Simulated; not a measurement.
# SnWO4: reading a single point

```
Sn W O
1.0
     4.80741    3.02418    0.00000
     4.80741   -3.02418    0.00000
     0.19237    0.00000   -4.81045
Sn W O
2 2 8
Direct
  0.25900 0.25900 0.51420
  0.74100 0.74100 0.48580
  0.77160 0.22840 0.00000
  0.22840 0.77160 0.00000
  0.39530 0.90550 0.69880
  0.09450 0.60470 0.30120
  0.60470 0.09450 0.30120
  0.90550 0.39530 0.69880
  0.11410 0.11410 0.22090
  0.88590 0.88590 0.77910
  0.40230 0.40230 0.80250
  0.59770 0.59770 0.19750
```

Level: r2SCAN, no spin polarisation; 500 eV; 5×5×5 Γ-centred mesh; methfessel-paxton occupations (width 0.0376 eV); the program, fixed geometry.

**Formation energy.** -1.82 eV an atom against the elements' usual phases (free molecules for gases, crystals otherwise, with no correction for O₂ or N₂), so it is bound against them; other compounds may still compete. Relaxing would lower it.
**Forces.** The largest is on W3 (and as large on other atoms): 3.43 eV/Å, components (0.00, 3.43, 0.00). It makes 93° with the line to a nearest neighbour, O7 at 2.01 Å.
**Contacts.** Sn–O at 1.99 Å: least valence density 0.76 e/Å³ and ELF 0.24 there. W–O at 2.01 Å: least valence density 0.79 e/Å³ and ELF 0.23 there. Both are smooth PAW fields, read partly inside the augmentation spheres.
**Electronic structure.** It is a metal, with about 2.6 states/eV a cell as the mean within 0.25 eV of the Fermi level, mostly W d (75 %) and O p (22 %).

Origin: a known structure type with other elements, at an estimated volume, so it need not be a known compound. Caveats: atoms or cell far from equilibrium.

Time and hardware: the run behind this (12 atoms in its input) took 3.2 min (wall time) on one thread (processor not recorded). The program was a development build.
